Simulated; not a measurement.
Computed with an electronic-structure code, DFT PBE, scalar-relativistic, plane waves, PAW. All cells share a 420 eV cutoff and Γ-centred k meshes spaced at most about 0.3 Å⁻¹ (about 0.25 or finer for metals, 2π included). Spin is collinear in cells that carry moments; the others ran without spin or lost their moments.

Temperature and zero-point effects are left out.

Task: Which of these relaxed structures of TiZn3N3 is the lowest in energy?
A.
(no moments)
```cif
data_structure
_symmetry_space_group_name_H-M 'P6_3/mmc'
_symmetry_Int_Tables_number 194
_cell_length_a 6.9953
_cell_length_b 6.9953
_cell_length_c 4.3135
_cell_angle_alpha 90.000
_cell_angle_beta 90.000
_cell_angle_gamma 120.000
_cell_volume 182.80
loop_
_atom_site_label
_atom_site_type_symbol
_atom_site_symmetry_multiplicity
_atom_site_Wyckoff_symbol
_atom_site_fract_x
_atom_site_fract_y
_atom_site_fract_z
_atom_site_occupancy
Ti1 Ti 2 c 0.66667 0.33333 0.75000 1
Zn1 Zn 6 h 0.16250 0.32500 0.75000 1
N1 N 6 h 0.35498 0.17749 0.75000 1
```

B.
(parallel moments up to 0.7 μB)
```cif
data_structure
_symmetry_space_group_name_H-M 'P6_3/mmc'
_symmetry_Int_Tables_number 194
_cell_length_a 3.2803
_cell_length_b 3.2803
_cell_length_c 16.9947
_cell_angle_alpha 90.000
_cell_angle_beta 90.000
_cell_angle_gamma 120.000
_cell_volume 158.37
loop_
_atom_site_label
_atom_site_type_symbol
_atom_site_symmetry_multiplicity
_atom_site_Wyckoff_symbol
_atom_site_fract_x
_atom_site_fract_y
_atom_site_fract_z
_atom_site_occupancy
Zn1 Zn 2 d 0.66667 0.33333 0.25000 1
Zn2 Zn 4 f 0.33333 0.66667 0.37267 1
Ti1 Ti 2 a 0.00000 0.00000 0.50000 1
N1 N 2 c 0.33333 0.66667 0.25000 1
N2 N 4 f 0.66667 0.33333 0.07052 1
```

C.
(no moments)
```cif
data_structure
_symmetry_space_group_name_H-M 'Pm-3m'
_symmetry_Int_Tables_number 221
_cell_length_a 4.2780
_cell_length_b 4.2780
_cell_length_c 4.2780
_cell_angle_alpha 90.000
_cell_angle_beta 90.000
_cell_angle_gamma 90.000
_cell_volume 78.29
loop_
_atom_site_label
_atom_site_type_symbol
_atom_site_symmetry_multiplicity
_atom_site_Wyckoff_symbol
_atom_site_fract_x
_atom_site_fract_y
_atom_site_fract_z
_atom_site_occupancy
Ti1 Ti 1 b 0.50000 0.50000 0.50000 1
Zn1 Zn 3 d 0.50000 0.00000 0.00000 1
N1 N 3 c 0.00000 0.50000 0.50000 1
```

Result: B. The next of these, A, lies 17 meV/atom higher. Forms: B P6_3/mmc; A P6_3/mmc; C Pm-3m. Counting N atoms around Ti and Zn (those within 1.25 times the shortest such distance or 1.15 times the sum of covalent radii; a slash parts the counts of unlike sites): B has Ti 6, Zn 3/4; A has Ti 3, Zn 4; C has Ti 6, Zn 4. All come from invented guesses.

For metals, differences of a few meV/atom aren't resolved. The magnetic state reached may not be the lowest. Cells relaxed within their symmetry can be saddle points. Some candidate types were left out of the draw beforehand, so a known form may be missing.
